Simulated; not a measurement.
Level of theory: DFT PBE, scalar-relativistic, plane waves, PAW. Several structures of LaO4 were relaxed, and the powder pattern of one of them was computed from 10° to 70° in 2θ (λ = 1.5406 Å; lines under 1 % are left out).

Cu Kα1 powder pattern (kinematic, no thermal factors).
```json
{"2θ (°)": "19.62", "relative intensity": "100"}
{"2θ (°)": "27.88", "relative intensity": "12"}
{"2θ (°)": "30.25", "relative intensity": "64"}
{"2θ (°)": "39.84", "relative intensity": "32"}
{"2θ (°)": "41.60", "relative intensity": "67"}
{"2θ (°)": "44.78", "relative intensity": "26"}
{"2θ (°)": "50.83", "relative intensity": "20"}
{"2θ (°)": "55.15", "relative intensity": "6"}
{"2θ (°)": "57.61", "relative intensity": "9"}
{"2θ (°)": "58.96", "relative intensity": "17"}
{"2θ (°)": "59.11", "relative intensity": "10"}
{"2θ (°)": "61.47", "relative intensity": "4"}
{"2θ (°)": "62.91", "relative intensity": "4"}
{"2θ (°)": "65.19", "relative intensity": "5"}
{"2θ (°)": "66.45", "relative intensity": "14"}
```

Question: Which structure gives it?
A.

Space group P-4m2 (No. 115). a = 4.076 Å, b = 4.076 Å, c = 6.651 Å, α = 90.00°, β = 90.00°, γ = 90.00°
| atom | site | symmetry | x | y | z |
| --- | --- | --- | --- | --- | --- |
| La | 1b | -4m2 | 0.5000 | 0.5000 | 0.0000 |
| O | 2f | 2mm. | 0.5000 | 0.5000 | 0.4084 |
| O | 2g | 2mm. | 0.0000 | 0.5000 | 0.8505 |

B.

Space group I4/mmm (No. 139). a = 4.398 Å, b = 4.398 Å, c = 6.200 Å, α = 90.00°, β = 90.00°, γ = 90.00°
```csv
atom,site,symmetry,x,y,z
La,2a,4/mmm,0.0000,0.0000,0.0000
O,4d,-4m2,0.0000,0.5000,0.2500
O,4e,4mm,0.0000,0.0000,0.4016
```

C.

Space group P6/mmm (No. 191). a = 4.227 Å, b = 4.227 Å, c = 3.844 Å, α = 90.00°, β = 90.00°, γ = 120.00°
| atom | site | symmetry | x | y | z |
| --- | --- | --- | --- | --- | --- |
| La | 1b | 6/mmm | 0.0000 | 0.0000 | 0.5000 |
| O | 4h | 3m. | 0.3333 | 0.6667 | 0.1816 |

D.

Space group I4/m (No. 87). a = 6.395 Å, b = 6.395 Å, c = 3.328 Å, α = 90.00°, β = 90.00°, γ = 90.00°
```csv
atom,site,symmetry,x,y,z
La,2a,4/m..,0.0000,0.0000,0.0000
O,8h,m..,0.2320,0.7011,0.0000
```

Answer: D. Its strongest line, at 2θ = 19.62°, has d = λ/(2 sin θ) = 4.522 Å and is the (1 1 0) reflection of the conventional I4/m cell with a = 6.395 Å, c = 3.328 Å. The others have their strongest lines at 21.8° (A); 24.8° (B); 33.8° (C).

The cells needn't be stable.
